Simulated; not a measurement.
**SrHg (CsCl type) from its elements: all-electron against pseudopotential results**

```
Sr Hg
1.0
     3.97325    0.00000    0.00000
     0.00000    3.97325    0.00000
     0.00000    0.00000    3.97325
Sr Hg
1 1
Direct
  0.00000 0.00000 0.00000
  0.50000 0.50000 0.50000
```

The cell comes from a relaxation on PAW files under the same functional, begun from a prototype that needn't be the stable phase.

All numbers are r²SCAN results (scalar-relativistic) from the program, with a Γ-centred 10×10×10 k mesh, Fermi–Dirac smearing of 0.05 eV, no spin polarisation. Methods: LAPW: all electrons, basis error target 0.5 meV/atom; PAW: frozen-core files, cutoff 500 eV.

The elements are taken as Hg alpha-Hg, Sr fcc, each relaxed on PAW files under the same functional and computed by the same method as the compound; zero-point and thermal terms are left out.

Spin–orbit coupling is left out, which matters for the heavy atoms. The PAW files were made under PBE.

Give the formation energy by each method, with the residual pressure at this cell and the LAPW gap.



| method | ΔE(formation) (eV/atom) | P at this cell (GPa) | gap (eV) |
| --- | --- | --- | --- |
| LAPW | -0.586 | -0.03 | 0.00 |
| PAW | -0.585 | -0.03 | – |

Give the LAPW value for one formula unit in kJ/mol.

-0.586 eV/atom × 2 atoms × 96.485 kJ/(mol·eV) = -113.1 kJ/mol, at zero temperature and without zero-point motion.

What Bader charges does the PAW density give?

Sr1 +1.31 e, Hg2 -1.31 e.

Time and hardware: of two timed runs behind this (inputs of 2 atoms), the shorter took 10 s of wall time and the longer 13 s, on one thread of AMD EPYC 9R45 (Zen 5). Launch command: `dft run input.yaml --threads 1 --pin off --max-ram 2048MiB --backend cpu --events-out ev --progress --plain --runs-dir out`. The hosts were shared, and the program was a development build.
